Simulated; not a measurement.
This log comes from an electronic-structure code, run on Cu2Se (antifluorite). The cell was relaxed with r2SCAN and then strained (xy shear, engineering strain (angle) +2.7 %), with the atoms relaxed again with r2SCAN; k points keep the names of the unstrained zone.

The cell given to it:
```
Se Cu
1.0
     0.03898    2.88748    2.88748
     2.88748    0.03898    2.88748
     2.92647    2.92647    0.00000
Se Cu
1 2
Direct
  0.00000 0.00000 0.00000
  0.24157 0.24157 0.25843
  0.75843 0.75843 0.74157
```

What the program printed (shortened):
```
scf.n_extra_bands = 4 over 27 filled bands (N_el = 54.0): the run solves 31 bands
Crystal: 3 atoms, lattice volume = 48.140 Å³
Basis set: ecut = 500 eV, 1243 PW (Γ)
Bands: 31, of which v1, the nominal top of the filled ones, is band 27 counted from 1 (26 counted from 0)
Symmetry: 8 space group operations
Space group: Immm (ITA 71)
k-points: 95 of 512
preconditioner: auto → none  [σ=0.020 eV  ℏωp=28.3 eV]
SCF converged after 9 iterations
Free energy (F): -18740.688102 eV
Internal energy: -18740.687953 eV  (E = F + TS)
E sigma→0 (E₀):  -18740.688028 eV
Entropy (-TS):   -0.000150 eV (-0.050 meV/atom)
Fermi energy:    13.210786 eV
--- Per-component energies (eV) ---
  E_band       = -1235.637557
  E_kinetic    = 720.511539
  E_local      = -11621.034490
  E_nonlocal   = 223.296901
  E_hartree    = 5294.709002
  E_xc         = -262.801765
  E_vxc        = -349.656789
  E_paw        = -5305.611989
  E_vpaw       = -820.312033
  E_vtau       = 22.144001
  E_ewald      = -7787.390255
  E_core_change = -2.366986
  E_smearing   = -0.000150
--- Forces (eV/Å), atoms counted from 1 ---
  atom   1  Se      0.00000      0.00000      0.00000
  atom   2  Cu      0.00000      0.00000      0.00392
  atom   3  Cu      0.00000      0.00000    -0.00392
--- Stress (GPa, compression-positive) ---
        0.019923      -0.315993       0.000000
       -0.315993       0.019923       0.000000
        0.000000       0.000000       0.101288
  P = ⅓ Tr σ = 0.0470 GPa (0.470 kbar)
--- Band table (eV; the first three rows and the last of 95) ---
  k-point 0: bands = […, 10.7287, 11.1023, 11.1054, 12.4141, 13.1916, 13.1986, 13.2001, 16.3764, 16.6141, 16.8546]
  k-point 1: bands = […, 10.6783, 11.0109, 11.0255, 11.9214, 13.0015, 13.0464, 13.5827, 16.4911, 16.9603, 17.2094]
  k-point 2: bands = […, 10.5459, 10.7725, 10.8259, 11.1848, 12.6992, 12.7949, 13.8322, 17.3263, 17.7380, 17.7543]
  k-point 94: bands = […, 10.3703, 10.7724, 10.7774, 10.8310, 11.0807, 11.2941, 14.5281, 15.1075, 21.2461, 22.7980]
```

The file bands.tsv (bands near the Fermi energy, numbered from 0, rounded):
```tsv
# k_distance	band_22	band_23	band_24	band_25	band_26	band_27	band_28	band_29	band_30
# fermi_ev = 13.210786
# [0, 0, 0] at k_distance = 0.000000
# [0.5, 0, 0.5] at k_distance = 1.088301
# [0.625, 0.25, 0.625] at k_distance = 1.473020
# [0.375, 0.375, 0.75] at k_distance = 2.145406
# [0.5, 0.5, 0.5] at k_distance = 2.808724
# [0.5, 0.25, 0.75] at k_distance = 3.578164
# levels_relative_to = fermi_ev
0.000	-2.108	-2.105	-0.797	-0.019	-0.012	-0.011	3.166	3.403	3.644
1.088	-2.491	-2.396	-2.327	-2.125	-1.923	1.582	1.620	7.978	9.633
1.473	-2.711	-2.619	-2.529	-1.902	-1.683	1.787	4.145	6.284	7.480
2.145	-2.673	-2.640	-2.574	-1.891	-1.695	2.066	3.829	6.373	7.578
2.809	-2.931	-2.824	-2.773	-0.759	-0.628	0.615	4.550	4.731	6.492
3.578	-2.705	-2.630	-2.586	-1.910	-1.904	4.083	4.476	4.495	4.928
```
In order the rows are Γ, X, U, K, L, W.

**Question.** Reconstruct the input.

**Answer.**
```yaml
crystal:
  # lattice and atoms as above
kpoints:
  mp_grid: { grid: [8, 8, 8] }
  band_path:
    path:
      - [0.0, 0.0, 0.0]
      - [0.5, 0.0, 0.5]
      - [0.625, 0.25, 0.625]
      - [0.375, 0.375, 0.75]
      - [0.5, 0.5, 0.5]
      - [0.5, 0.25, 0.75]
    npoints: 1
hamiltonian:
  xc: r2scan
scf:
  occupations: { method: fermi_dirac, width: 0.02 }
  n_extra_bands: 4
output:
  forces: true
  stress: true
  eigenvalues: true
```
The term E_vtau belongs to a meta-GGA, which reads the kinetic-energy density. There is no exchange loop, so no exact exchange. A single point prints forces and stress when the output block asks for them. Close relatives of this functional can't be ruled out from these lines alone. Keys that aren't typed take their defaults; thresholds and the kind of smearing can't be read off these lines.

With r2SCAN the gap closes, the bands meeting at Γ.

Command: `dft run input.yaml --threads 4 --pin off --max-ram 3686MiB --backend cpu --events-out ev --progress --plain --runs-dir out`.

The calculation is spin-unpolarised, and the structure need not be a phase that has been made.

Spin-orbit coupling is left out.

Cost: the r2SCAN single point behind this (3 atoms in its input) needed 3.1 s on 4 threads (processor not recorded). The program was a development build.
